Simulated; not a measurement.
# ZrAs (P6mm): convergence with wavefunction cutoff

Aim: find how far wavefunction cutoff must go before the results for ZrAs settle, at r2SCAN+U. This setting moves, with any that are tied to it; all else stays.

Everything below comes from runs of the program. Logs are shortened: lines on timing, memory, paths and dates and some standing lists are left out, and cuts for length are marked.

## (1) The crystal as given

It takes space group P6mm (No. 183, hexagonal). Conventional cell: a = 2.949 Å, b = 2.949 Å, c = 5.810 Å, α = 90.00°, β = 90.00°, γ = 120.00°. Zr (site symmetry 6mm) has 1 As at 2.34 Å as nearest neighbours. As (site symmetry 6mm) is surrounded by 1 Zr at 2.34 Å.

The cell was built by a generator and needn't be a form met in nature.

## (2) With wavefunction cutoff 200 eV

Input file input.yaml:

```yaml
crystal:
  lattice:
    - [2.9485508, 0.0, 0.0]
    - [-1.4742754, 2.5535199, 0.0]
    - [0.0, 0.0, 5.81008227]
  atoms:
    - { symbol: Zr, position: [0.0, 0.0, 0.38862889] }
    - { symbol: As, position: [0.0, 0.0, 0.98608461] }
hamiltonian:
  xc: r2scan
  pseudopotentials: { kind: paw_fr }
  hubbard: { sites: [{ species: Zr, l: d, u_eff: 2.0 }] }
magnetization:
  noncollinear: true
  spin_orbit: true
kpoints:
  mp_grid: { grid: [9, 9, 4] }
scf:
  occupations: { method: gaussian, width: 0.1 }
output:
  forces: true
  stress: true
  eigenvalues: true
basis:
  ecutwfc: "200 eV"
```

Potentials or basis: built-in PAW.

Started as:

```sh
$ dft run input.yaml --threads 2 --pin off --max-ram 5632MiB --backend cpu --events-out ev --progress --plain --runs-dir out
```

Output:

```text
Warning: basis.ecutwfc = 200 eV is below the records' recommended 500 eV, and the density's cutoff is lower with it unless basis.ecutrho_ratio is high enough to keep the records' density cutoff: compare with a run at a higher cutoff
Warning: RAYON_NUM_THREADS=2 ignored (pool sized by the plan → 2); use --threads N
Zr: projections on atomic orbitals take those of the free atom [Ar 3d10] 4s2 4p6 4d2 5s2, of charge +0.00 (hamiltonian.pseudopotentials.projection_atoms); the dataset's partial waves leave at most 1.5e-8 of an orbital's norm unspanned inside its sphere
As: projections on atomic orbitals take those of the free atom [Ar] 3d10 4s2 4p3, of charge +0.00 (hamiltonian.pseudopotentials.projection_atoms); the dataset's partial waves leave at most 1.3e-9 of an orbital's norm unspanned inside its sphere
Engine: dft, aarch64-unknown-linux-gnu
Pseudopotentials: kind: paw_fr
Pseudopotential: Zr, paw_fr, valence charge 12, recommended cutoff 500 eV (meta_gga), Zr.paw#standard-fr
Pseudopotential: As, paw_fr, valence charge 15, recommended cutoff 500 eV (meta_gga), As.paw#standard-fr
Functional definition: r2SCAN
  parameter k0 = 0.174
  parameter k1 = 0.065
  parameter a1 = 4.9479
  exchange = r2scan_x(k0 = k0, k1 = k1, a1 = a1)
  correlation = r2scan_c
non-collinear run that drives no moment, with spin-orbit: no starting moment large enough to seed its density (crystal.atoms[].spin), no starting occupations that ask for one, no magnetisation constraint and no magnetic field, so the semilocal B_xc is pinned to zero
Crystal: 2 atoms, lattice volume = 43.745 Å³
Basis set: ecut = 200 eV, 271 PW (Γ), exchange–correlation on 60×60×108 points (64 copies of the dense FFT grid, shifted against one another)
Bands: 36, of which v1, the nominal top of the filled ones, is band 27 counted from 1 (26 counted from 0)
Symmetry: 12 space group operations + 12 with time reversal
Magnetic group: BNS 183.186 (UNI 1416), of the structure as read, at distance tolerance 3.5e-5 Å
k-points: 36 of 324 (time reversal used)
Projection manifold: j_resolved (fully-relativistic pseudo-atomic orbitals)
Non-local potential: Zr, projectors of the file, l = 0: 3, l = 1: 4, l = 2: 4, l = 3: 4
Non-local potential: As, projectors of the file, l = 0: 2, l = 1: 4, l = 2: 6, l = 3: 2
PAW form: soft (Blöchl's): semilocal exchange-correlation on the pseudo side does not see the compensation charge
PAW frozen core: Zr, regenerated for the run's functional (the file was generated under x = pbe(κ = 0.804, μ = 0.2195149727645171), c = pbe(β = 0.06672455060314922))
PAW frozen core: As, regenerated for the run's functional (the file was generated under x = pbe(κ = 0.804, μ = 0.2195149727645171), c = pbe(β = 0.06672455060314922))
PAW one-centre angular grid: Zr, 590 points (default); XC on 224 Gauss nodes
PAW one-centre angular grid: As, 590 points (default); XC on 257 of its mesh's 2695 points in the sphere
Initial density: superposition of atomic densities (chi_scale 0.1, normalization cell, long waves kept (reshape's long-wave potential 0.07 eV rms))
Initial wavefunctions: pseudopotential atomic-orbital guess
Functional: x = r2scan, c = r2scan; τ floored in thin density (d = 2e-4 eV/Å³)
SCF iter   1: F=—  HF=-9047.590441 eV  |F-HF|=—  |Δ(HF+E_count)|=         —  Δρ=1.22e-1  dr2=3.94e1  dr2_τ=8.79e-2  dr2_m=0.00e0 (ungated)  ethr=3.10e-3  |M|=0.00e0 ∫|m|=0.00e0 μB  |m|>n=0.0e0 m-floor=0.0e0 τ_xc=0.0e0  β_m=0.30  ⟨swp⟩=7.0  Hψ=6620  notcnv=0  defer=6
preconditioner: auto → Kerker (q_TF=auto, 2.517 Å⁻¹)  [metal: Δε(μ)=0.047 eV  Ē_g=6.597 eV  σ=0.100 eV  W_gap=0.25  n_scr=10 (ndim 8)  ℏωp=16.8 eV  f_vac=0.000  D(μ)=1.67/eV (n_scr^D=10)]
spin=Noncollinear: Kerker preconditioning applied to the charge; magnetization (m_x, m_y, m_z) channels mix plain (no charge-response kernel on spin).
SCF iter   2: F=—  HF=-9043.450755 eV  |F-HF|=—  |Δ(HF+E_count)|=    4.14e0  Δρ=7.84e-2  dr2=1.58e1  dr2_τ=1.91e-2  dr2_m=0.00e0 (ungated)  ethr=3.10e-3  |M|=0.00e0 ∫|m|=0.00e0 μB  |m|>n=0.0e0 m-floor=0.0e0 τ_xc=0.0e0  β_m=0.51  ⟨swp⟩=2.2  Hψ=2719  notcnv=0  defer=104
SCF iter   3: F=—  HF=-9041.551607 eV  |F-HF|=—  |Δ(HF+E_count)|=    1.90e0  Δρ=2.55e-2  dr2=9.40e-1  dr2_τ=7.03e-4  dr2_m=0.00e0 (ungated)  ethr=3.10e-3  |M|=0.00e0 ∫|m|=0.00e0 μB  |m|>n=0.0e0 m-floor=0.0e0 τ_xc=0.0e0  β_m=0.76  ⟨swp⟩=3.0  Hψ=2863  notcnv=0  defer=104
SCF iter   4: F=—  HF=-9041.467086 eV  |F-HF|=—  |Δ(HF+E_count)|=   8.45e-2  Δρ=1.30e-2  dr2=3.13e-1  dr2_τ=1.37e-3  dr2_m=0.00e0 (ungated)  ethr=3.10e-3  |M|=0.00e0 ∫|m|=0.00e0 μB  |m|>n=0.0e0 m-floor=0.0e0 τ_xc=0.0e0  β_m=0.83  ⟨swp⟩=2.5  Hψ=1969  notcnv=0  defer=104
SCF iter   5: F=—  HF=-9041.455590 eV  |F-HF|=—  |Δ(HF+E_count)|=   1.15e-2  Δρ=3.80e-3  dr2=1.86e-2  dr2_τ=1.70e-4  dr2_m=0.00e0 (ungated)  ethr=1.16e-3  |M|=0.00e0 ∫|m|=0.00e0 μB  |m|>n=0.0e0 m-floor=0.0e0 τ_xc=0.0e0  β_m=0.86  ⟨swp⟩=1.9  Hψ=1464  notcnv=0  defer=106
SCF iter   6: F=—  HF=-9041.456510 eV  |F-HF|=—  |Δ(HF+E_count)|=   9.20e-4  Δρ=1.53e-3  dr2=3.14e-3  dr2_τ=5.26e-6  dr2_m=0.00e0 (ungated)  ethr=6.88e-5  |M|=0.00e0 ∫|m|=0.00e0 μB  |m|>n=0.0e0 m-floor=0.0e0 τ_xc=0.0e0  β_m=0.93  ⟨swp⟩=1.4  Hψ=1467  notcnv=0  defer=106
SCF iter   7: F=—  HF=-9041.456969 eV  |F-HF|=—  |Δ(HF+E_count)|=   4.59e-4  Δρ=7.17e-4  dr2=5.78e-4  dr2_τ=2.98e-6  dr2_m=0.00e0 (ungated)  ethr=1.16e-5  |M|=0.00e0 ∫|m|=0.00e0 μB  |m|>n=0.0e0 m-floor=0.0e0 τ_xc=0.0e0  β_m=0.96  ⟨swp⟩=2.0  Hψ=1470  notcnv=0  defer=106
SCF iter   8: F=—  HF=-9041.457027 eV  |F-HF|=—  |Δ(HF+E_count)|=   5.76e-5  Δρ=1.76e-4  dr2=4.45e-5  dr2_τ=2.35e-7  dr2_m=0.00e0 (ungated)  ethr=2.14e-6  |M|=0.00e0 ∫|m|=0.00e0 μB  |m|>n=0.0e0 m-floor=0.0e0 τ_xc=0.0e0  β_m=0.98  ⟨swp⟩=2.0  Hψ=1327  notcnv=0  defer=106
SCF iter   9: F=—  HF=-9041.457031 eV  |F-HF|=—  |Δ(HF+E_count)|=   4.28e-6  Δρ=6.33e-5  dr2=4.08e-6  dr2_τ=1.05e-8  dr2_m=0.00e0 (ungated)  ethr=1.65e-7  |M|=0.00e0 ∫|m|=0.00e0 μB  |m|>n=0.0e0 m-floor=0.0e0 τ_xc=0.0e0  β_m=0.99  ⟨swp⟩=2.2  Hψ=1458  notcnv=0  defer=106
SCF iter  10: F=—  HF=-9041.457032 eV  |F-HF|=—  |Δ(HF+E_count)|=   9.47e-7  Δρ=2.13e-5  dr2=1.10e-6  dr2_τ=1.19e-9  dr2_m=0.00e0 (ungated)  ethr=1.51e-8  |M|=0.00e0 ∫|m|=0.00e0 μB  |m|>n=0.0e0 m-floor=0.0e0 τ_xc=0.0e0  β_m=1.00  ⟨swp⟩=2.0  Hψ=1491  notcnv=0  defer=106
SCF iter  11: F=-9041.457032 eV  HF=-9041.457032 eV  |F-HF|=2.64e-8  |Δ(HF+E_count)|=   1.04e-8  Δρ=6.47e-6  dr2=4.49e-8  dr2_τ=1.62e-10  dr2_m=0.00e0 (ungated)  ethr=3.70e-10  |M|=0.00e0 ∫|m|=0.00e0 μB  |m|>n=0.0e0 m-floor=0.0e0 τ_xc=0.0e0  ⟨swp⟩=8.4  Hψ=5386  notcnv=0
SCF 1 converged in 11 iterations: F = -9041.457032 eV  dr2 = 4.49e-8
SCF converged after 11 iterations
Magnetization: |M| = 0.0000 μB,  M = (+0.0000, +0.0000, +0.0000) μB
Absolute magnetization: 0.0000 μB (∫|m|)
  site 0: m = (+0.0000, +0.0000, +0.0000) μB, |m| = 0.0000 μB  (R = 0.96 Å)
  site 1: m = (+0.0000, +0.0000, +0.0000) μB, |m| = 0.0000 μB  (R = 0.96 Å)
Free energy (F): -9041.457032 eV
Harris-Foulkes:  -9041.457032 eV  (|F-HF|=2.64e-8)
Internal energy: -9041.436993 eV  (E = F + TS)
E sigma→0 (E₀):  -9041.447012 eV
Entropy (-TS):   -0.020039 eV (-10.019 meV/atom)
Fermi energy:    12.811329 eV
--- Per-component energies (eV) ---
  E_band       = -371.857394
  E_kinetic    = 444.473684
  E_local      = -2555.833240  (includes V_loc(G=0)·N_el)
  E_nonlocal   = -549.709384
  E_hartree    = 1258.099007
  E_xc         = -231.496316
  E_vxc        = -298.306782  (∫ρ·V_xc dr)
  E_hubbard    = 2.085579  (on-site DFT+U / exact-exchange correction)
  E_vhub       = 0.976528  (the Hubbard potential's part of the band-sum identity)
  E_paw        = -4847.926062  (= ΣΔE_a)
  E_vpaw       = 53.016183  (= ΣTr[D̂ρ^β])
  E_aug_tail   = -0.003060  (compensation charges beyond the density's cutoff)
  E_vtau       = 17.334753  (kinetic-family band-sum trace: ∫τ·v_τ [+ j·A + Jᵃ·Aᵃ] dr)
  E_ewald      = -2559.521118
  E_core_change = -1.606081  (= ΣΔE_core)
  E_smearing   = -0.020039  (= −TS)
  E_closure    = 0.000000  (closes the sum)
  Σ components = -9041.457032   (vs F -9041.457032, Δ=0.00e0)
--- Hubbard shell moments (per corrected site; Tr N, ν in electrons; μ in μ_B) ---
  shell 0: Tr N=3.1946  μ_S=(-0.0000, -0.0000, +0.0000)  μ_L=(+0.0000, -0.0000, -0.0000)  μ=(+0.0000, -0.0000, -0.0000)  ν=0.0146 (axis n/a)
--- Forces (eV/Å), atoms counted from 1 ---
  atom   1  Zr    -0.00000000    -0.00000000     4.98625882
  atom   2  As     0.00000000     0.00000000    -4.98610030
  max |Σ_I F_I| component: 1.59e-4 eV/Å
--- Stress (GPa, compression-positive) ---
       14.571702       0.000000       0.000000
        0.000000      14.571702       0.000000
        0.000000      -0.000000      27.998574
  P = ⅓ Tr σ = 19.0473 GPa (190.473 kbar)
--- Band table (eV; the first three rows and the last of 36) ---
  k-point 0: bands = ["-38.2259", "-38.2259", "-28.1732", "-28.1732", "-28.0585", "-28.0585", "-27.4359", "-27.4359", "-27.2987", "-27.2987", "-27.2333", "-27.2333", "-16.3646", "-16.3646", "-14.6056", "-14.6056", "-13.9472", "-13.9472", "-1.4616", "-1.4616", "8.3858", "8.3858", "8.7535", "8.7535", "13.1856", "13.1856", "14.1091", "14.1091", "14.2360", "14.2360", "16.5806", "16.5806", "16.7711", "16.7711", "19.3310", "19.3310"]
  k-point 1: bands = ["-38.2321", "-38.2321", "-28.3154", "-28.3154", "-28.1773", "-28.1773", "-27.5725", "-27.5725", "-27.4186", "-27.4186", "-27.4110", "-27.4110", "-16.4080", "-16.4080", "-14.6555", "-14.6555", "-14.0030", "-14.0030", "-1.3904", "-1.3904", "7.4115", "7.4115", "9.1730", "9.1730", "14.0588", "14.0588", "14.1865", "14.1865", "14.2487", "14.2487", "16.3957", "16.3957", "16.5792", "16.5792", "19.4594", "19.4594"]
  k-point 2: bands = ["-38.2276", "-38.2276", "-28.2951", "-28.2951", "-28.0434", "-28.0434", "-27.5651", "-27.5651", "-27.3193", "-27.3193", "-27.2651", "-27.2651", "-16.3717", "-16.3717", "-14.6352", "-14.6352", "-13.9957", "-13.9957", "-1.2966", "-1.2966", "6.8417", "6.8417", "9.3165", "9.3165", "14.0623", "14.0623", "14.1902", "14.1902", "15.4814", "15.4814", "16.3288", "16.3288", "16.5116", "16.5116", "19.7034", "19.7034"]
  k-point 35: bands = ["-37.9322", "-37.9322", "-28.1532", "-28.1524", "-28.1419", "-28.1419", "-27.3801", "-27.3801", "-27.3710", "-27.3710", "-27.3661", "-27.3653", "-16.7925", "-16.7925", "-15.1773", "-15.1773", "-15.0260", "-15.0260", "3.3249", "3.3249", "8.3004", "8.3004", "8.4493", "8.4544", "10.9318", "10.9318", "13.0283", "13.0283", "13.0817", "13.1303", "14.5020", "14.5020", "14.5549", "14.6002", "19.4746", "19.4746"]
Occupation matrices written to <dir>
```

Run time: 6.3 s. Hardware: 2 threads of Arm Neoverse V2, shared host; peak memory 0.54 GiB.

What came out:

```
Free energy            : -9041.4570 eV
Pressure               : 19.0 GPa
Largest force          : 4.986 eV/Å
Band gap on the k mesh : none (metal or under the smearing width)
```

## (3) With wavefunction cutoff 250 eV

Edit input.yaml of step 2 so:

```diff
@@ -24,2 +24,2 @@
 basis:
-  ecutwfc: "200 eV"
+  ecutwfc: "250 eV"
```

Potentials or basis: built-in PAW.

Started as:

```sh
$ dft run input.yaml --threads 2 --pin off --max-ram 5632MiB --backend cpu --events-out ev --progress --plain --runs-dir out
```

It took 8.6 s on 2 threads of Arm Neoverse V2, shared host; peak memory 0.55 GiB.

What came out:

```yaml
Free_energy: -9046.7390 eV
Pressure: 19.7 GPa
Largest_force: 4.926 eV/Å
Band_gap_on_the_k_mesh: none (metal or under the smearing width)
```

## (4) With wavefunction cutoff 300 eV

Edit input.yaml of step 3 so:

```diff
@@ -24,2 +24,2 @@
 basis:
-  ecutwfc: "250 eV"
+  ecutwfc: "300 eV"
```

Started as:

```sh
$ dft run input.yaml --threads 2 --pin off --max-ram 5632MiB --backend cpu --events-out ev --progress --plain --runs-dir out
```

Run time: 10 s. Hardware: 2 threads of Arm Neoverse V2, shared host; peak memory 0.58 GiB.

Results:

```yaml
Free_energy: -9047.5681 eV
Pressure: 19.2 GPa
Largest_force: 4.914 eV/Å
Band_gap_on_the_k_mesh: none (metal or under the smearing width)
```

## (5) With wavefunction cutoff 350 eV

Edit input.yaml of step 4 so:

```diff
@@ -24,2 +24,2 @@
 basis:
-  ecutwfc: "300 eV"
+  ecutwfc: "350 eV"
```

Started as:

```sh
$ dft run input.yaml --threads 2 --pin off --max-ram 5632MiB --backend cpu --events-out ev --progress --plain --runs-dir out
```

Wall time 11 s (2 threads of Arm Neoverse V2, shared host); peak memory 0.6 GiB.

Results:

| Quantity | Value |
| --- | --- |
| Free energy | -9047.6557 eV |
| Pressure | 19.2 GPa |
| Largest force | 4.921 eV/Å |
| Band gap on the k mesh | none (metal or under the smearing width) |

## (6) With wavefunction cutoff 400 eV

Edit input.yaml of step 5 so:

```diff
@@ -24,2 +24,2 @@
 basis:
-  ecutwfc: "350 eV"
+  ecutwfc: "400 eV"
```

Potentials or basis: built-in PAW.

Started as:

```sh
$ dft run input.yaml --threads 2 --pin off --max-ram 5632MiB --backend cpu --events-out ev --progress --plain --runs-dir out
```

It took 14 s on 2 threads of Arm Neoverse V2, shared host; peak memory 0.65 GiB.

Results (log left out):

| Quantity | Value |
| --- | --- |
| Free energy | -9047.6669 eV |
| Pressure | 19.2 GPa |
| Largest force | 4.914 eV/Å |
| Band gap on the k mesh | none (metal or under the smearing width) |

## (7) With wavefunction cutoff 450 eV

Edit input.yaml of step 6 so:

```diff
@@ -24,2 +24,2 @@
 basis:
-  ecutwfc: "400 eV"
+  ecutwfc: "450 eV"
```

Started as:

```sh
$ dft run input.yaml --threads 2 --pin off --max-ram 5632MiB --backend cpu --events-out ev --progress --plain --runs-dir out
```

Wall time 18 s (2 threads of Arm Neoverse V2, shared host); peak memory 0.73 GiB.

It converged, with:

| Item | Value |
| --- | --- |
| Free energy | -9047.6709 eV |
| Pressure | 19.2 GPa |
| Largest force | 4.913 eV/Å |
| Band gap on the k mesh | none (metal or under the smearing width) |

## (8) With wavefunction cutoff 500 eV

Edit input.yaml of step 7 so:

```diff
@@ -24,2 +24,2 @@
 basis:
-  ecutwfc: "450 eV"
+  ecutwfc: "500 eV"
```

Started as:

```sh
$ dft run input.yaml --threads 2 --pin off --max-ram 5632MiB --backend cpu --events-out ev --progress --plain --runs-dir out
```

Wall time 18 s (2 threads of Arm Neoverse V2, shared host); peak memory 0.76 GiB.

The run converged. Its results:

```yaml
Free_energy: -9047.6733 eV
Pressure: 19.2 GPa
Largest_force: 4.913 eV/Å
Band_gap_on_the_k_mesh: none (metal or under the smearing width)
```

## (9) With wavefunction cutoff 600 eV

Edit input.yaml of step 8 so:

```diff
@@ -24,2 +24,2 @@
 basis:
-  ecutwfc: "500 eV"
+  ecutwfc: "600 eV"
```

Potentials or basis: built-in PAW.

Started as:

```sh
$ dft run input.yaml --threads 2 --pin off --max-ram 5632MiB --backend cpu --events-out ev --progress --plain --runs-dir out
```

Run time: 23 s. Hardware: 2 threads of Arm Neoverse V2, shared host; peak memory 0.83 GiB.

Results (log left out):

- Free energy: -9047.6757 eV
- Pressure: 19.2 GPa
- Largest force: 4.913 eV/Å
- Band gap on the k mesh: none (metal or under the smearing width)

## (10) With wavefunction cutoff 800 eV

Edit input.yaml of step 9 so:

```diff
@@ -24,2 +24,2 @@
 basis:
-  ecutwfc: "600 eV"
+  ecutwfc: "800 eV"
```

Started as:

```sh
$ dft run input.yaml --threads 2 --pin off --max-ram 5632MiB --backend cpu --events-out ev --progress --plain --runs-dir out
```

Run time: 30 s. Hardware: 2 threads of Arm Neoverse V2, shared host; peak memory 1.1 GiB.

The run converged. Its results:

```
Free energy            : -9047.6774 eV
Pressure               : 19.2 GPa
Largest force          : 4.913 eV/Å
Band gap on the k mesh : none (metal or under the smearing width)
```

## (11) The series at a glance

```csv
wavefunction cutoff,"energy less the tightest run, at zero smearing (meV/atom)",pressure (GPa),largest force (eV/Å),SCF cycles,CPU time (s),peak memory (GiB)
200 eV,3110.66,19.05,4.986,11,12,0.54
250 eV,469.34,19.69,4.926,12,17,0.55
300 eV,54.66,19.17,4.914,11,20,0.58
350 eV,10.84,19.20,4.921,11,22,0.6
400 eV,5.21,19.18,4.914,11,28,0.65
450 eV,3.21,19.17,4.913,11,35,0.73
500 eV,2.03,19.17,4.913,11,36,0.76
600 eV,0.86,19.17,4.913,11,46,0.83
800 eV,0.00,19.17,4.913,11,59,1.1
```

Against the tightest run, the energy stays within 1 meV/atom from 600 eV on; the pressure stays within 0.1 GPa from 300 eV on; the largest force stays within 0.005 eV/Å from 400 eV on. The tightest run that finished is the yardstick and may itself not be fully converged.

Caveats: U without spin polarisation on a metal has little footing; the PAW data sets come from PBE, with cores solved anew for the run's functional, which leaves a small shift of forces and pressure; the U is typed as a test and isn't derived for this compound; forces of over 1 eV/Å show positions far from the minimum, so gaps and moduli don't describe the material at rest.
